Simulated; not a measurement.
**Ionic part of the dielectric constant of Mo3WSe8, mode by mode**

Computed with DFT PBE, scalar-relativistic, plane waves, PAW. Cutoff 420 eV, 12×12×1 k-points (Γ-centred), fixed occupations. No spin polarisation. Phonons by linear response, acoustic sum rule imposed.

Space group P-6m2 (No. 187), hexagonal, a = 3.321 Å, c = 30.319 Å. Mo on a site of symmetry 3m is surrounded by 6 Se at 2.54 Å; Mo on a site of symmetry -6m2 has 6 Se at 2.54 Å; W has 6 Se at 2.55 Å; Se on its first site has 3 Mo at 2.54 Å; Se on its second site has 3 Mo at 2.54 Å; Se on its third site has 3 W at 2.55 Å; 1 more site not described.

It was reached by relaxing an invented guess, and it needn't be the stable form of this composition. Spin–orbit coupling is left out, which matters for heavy elements. Modes under 40 cm⁻¹ are poorly fixed. No dispersion correction is applied, so modes and constants that involve weak contacts between layers, chains or molecules come out too soft.

The primitive cell has V = 289.51 Å³ and ε∞,xx = 14.116. Each polar mode adds Δε = (4.92064×10⁷/V)·S/ν² along x, with S its oscillator strength in e²/amu, ν in cm⁻¹ and V in Å³.

Q: From these modes, find each Δε and ε0,xx.
```
ν (cm⁻¹)  S_xx (e²/amu)
  238.66         0.0162
  276.97         0.1341
  277.00        0.02132
```

A:
```csv
ν (cm⁻¹),Δε
238.66,0.05
276.97,0.30
277.00,0.05
```

The sum is 0.40, so ε0,xx = 14.52; the run's tensor has 14.51.

The PBE phonon run behind this needed 19 min of wall time on 4 threads of Intel Xeon at 2.7 GHz, with a peak memory of 5.4 GiB. Launch command: `dft run input.yaml --threads 4 --pin off --max-ram 8192MiB --backend cpu --events-out ev --progress --plain --runs-dir out`. The host was shared with other jobs. The program was a development build.
